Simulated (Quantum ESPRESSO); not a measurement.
# TaSe2 in Quantum ESPRESSO: the effect of functional

Crystal: TaSe2.

```
CELL_PARAMETERS angstrom
0.00000 3.18769 3.18769
3.18769 0.00000 3.18769
3.18769 3.18769 0.00000
ATOMIC_POSITIONS crystal
Ta 0.00000 0.00000 0.00000
Se 0.25000 0.25000 0.25000
Se 0.75000 0.75000 0.75000
```

Measurements of this composition are mostly on another form, of space group No. 194.

Alike in all runs:

```yaml
Program: Quantum ESPRESSO 7.5
Task: single point
Potentials_or_basis: PseudoDojo 0.4.1 SR PBE standard
Cutoff: 1170 eV
Density_cutoff: 4680 eV
k_mesh: 5 × 5 × 5
Occupations: gaussian, width 0.05 eV
Spin: collinear spin, ferromagnetic start
Starting_moments: "[1.0, 0.0, 0.0] μB"
Hubbard_terms: Ta d U = 3 eV
```

| functional | pressure (GPa) |
| --- | --- |
| LDA | -4.6 |
| PBEsol | -1.5 |
| revPBE | 4.7 |
| RPBE | ? |
| PW91 | 2.8 |

Q: What does the run with functional RPBE give?

A: Pressure 5.4 GPa.

Caveats: the potentials were made for another functional, which shifts forces and pressure.

Runs at the PBE level aren't shown here.

Wall-clock times with 3 atoms in the input: LDA+U single point, 59 s; RPBE+U single point, 61 s; revPBE+U single point, 67 s; PBEsol+U single point, 69 s; PW91+U single point, 98 s. They ran on 2 MPI ranks of Arm Neoverse V1. The times give a sense of scale, and aren't a controlled comparison. The hosts were shared with other jobs.
